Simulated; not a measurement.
**In₂SiS: a bulk modulus from differences**

The structure comes from a proposed guess, relaxed at this level; another structure or a mixture of phases may lie lower.

Method: DFT PBE, scalar-relativistic, plane waves, PAW. The final run on the 8-atom cell used 420 eV, a Γ-centred 8×8×8 mesh, 0.02 eV smearing and no spin polarisation.

```
In Si S
1.0
    -3.01516    3.01516    6.16896
     3.01516   -3.01516    6.16896
     3.01516    3.01516   -6.16896
In Si S
4 2 2
Direct
  0.63807 0.62500 0.51307
  0.11193 0.12500 0.48693
  0.37500 0.88807 0.01307
  0.87500 0.36193 0.98693
  0.00000 0.00000 0.00000
  0.75000 0.25000 0.50000
  0.50000 0.50000 0.00000
  0.25000 0.75000 0.50000
```

The cell was set to several volumes, with shape and atoms relaxed at each where symmetry leaves them free. Pressure is positive in compression, and energies count from the lowest row.

| row | V (Å³/atom) | P (GPa) | ΔE (meV/atom) | gap on mesh (eV) |
| --- | --- | --- | --- | --- |
| 1 | 24.677 | 8.14 | 75.8 | 0.94 |
| 2 | 25.518 | 5.56 | 40.0 | 0.80 |
| 3 | 26.359 | ? | ? | ? |
| 4 | 27.200 | 1.55 | 3.9 | 0.54 |
| 5 | 28.042 | 0.00 | 0.0 | 0.39 |
| 6 | 28.883 | -1.30 | 3.5 | 0.26 |
| 7 | 29.724 | -2.40 | 13.3 | 0.13 |
| 8 | 30.846 | -3.57 | 34.4 | 0.02 |

Question: Find B = −V·ΔP/ΔV from rows 4 and 6 and from rows 1 and 2, and from the two its slope B′ and its value B0 at zero pressure.

Answer: Rows 4 and 6 give −(27.200 + 28.883)/2 × (-1.30 − (1.55))/(28.883 − 27.200) = 47.5 GPa at a mean pressure of 0.12 GPa. Rows 1 and 2 give −(24.677 + 25.518)/2 × (5.56 − (8.14))/(25.518 − 24.677) = 77.0 GPa at a mean pressure of 6.85 GPa. So B′ = (77.0 − 47.5)/(6.85 − (0.12)) = 4.38 and B0 = 47.5 − 4.38 × (0.12) = 47.0 GPa. A third-order Birch–Murnaghan fit to all the energies gives B0 = 47.1 GPa and B′ = 4.7.

Question: Estimate the pressure and energy of row 3.

Answer: From row 5, V0 = 28.042 × (1 + (0.00)/47.0) = 28.042 Å³/atom. Murnaghan's form P = (B0/B′)·[(V0/V)^B′ − 1] gives (47.0/4.38) × [(28.042/26.359)^4.38 − 1] = 3.34 GPa; the computed pressure is 3.38 GPa, so the estimate is off by -0.04 GPa. The work of compression from row 4, with the mean of the two pressures, gives ΔE = 3.9 + (3.34 + 1.55)/2 × (27.200 − 26.359)/160.2 × 1000 = 16.7 meV/atom (1 eV/Å³ = 160.2 GPa); the computed value is 16.7 meV/atom. Its gap on the mesh is 0.67 eV.

Kohn–Sham gaps at this level usually fall short of measured ones. Small gaps are read on the mesh alone, and bands can cross between its points. All volumes keep the k mesh of the relaxed cell. A later test with randomly moved atoms came back to the same energy, though modes that don't fit the test's cell weren't probed.

Wall time of the runs with 8 atoms in the input, where recorded: PBE cell relaxation (2 runs), 22 s to 2.3 min each; PBE fixed-volume relaxation (7 runs), 1.9 to 2.5 min each. They ran on one thread of Intel Xeon Platinum 8488C (Sapphire Rapids). Launch command: `dft run input.yaml --threads 1 --pin off --max-ram 2560MiB --backend cpu --events-out ev --progress --plain --runs-dir out`. Each time covers all that its run computed. The hosts were shared, and the program was a development build.
